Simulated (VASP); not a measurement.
Here is a VASP 6.6.1 calculation.

INCAR

```
PREC = Accurate
ENCUT = 520
EDIFF = 1E-6
ISMEAR = 0
SIGMA = 0.01
LREAL = False
LASPH = True
NELM = 100
ALGO = Fast
ISIF = 2
LWAVE = False
LCHARG = False
GGA = PE
NBANDS = 18
```

File KPOINTS:

```
regular mesh
0
Gamma
  6 6 4
```

POSCAR

```
KH
1.0
    4.7372069501      0.0000000000      0.0000000000
   -2.3686034750      4.1025415618      0.0000000000
    0.0000000000      0.0000000000      5.6235538850
K H
2 2
Direct
    0.3333333333      0.6666666667     -0.0625025066
    0.6666666667      0.3333333333      0.4374974934
    0.3333333333      0.6666666667      0.4375025066
    0.6666666667      0.3333333333      0.9375025066
```

Potentials or basis: VASP PAW PBE potentials, release 64 (K_sv, H).

The run is started by

```console
$ cat potpaw_PBE.64/K_sv/POTCAR potpaw_PBE.64/H/POTCAR > POTCAR
$ mpirun -np 1 vasp_std > vasp.out
```

(1) Predict the band gap on the k mesh.

(2) Predict the pressure.

Results:

(1) 3.49 eV, indirect (least direct gap 3.60 eV).

(2) 0.1 GPa.

Cost: the PBE single point behind this (4 atoms in its input) took 37 s (wall time) on one MPI rank of Intel Xeon Platinum 8488C (Sapphire Rapids). The host was shared, so the time is rough.
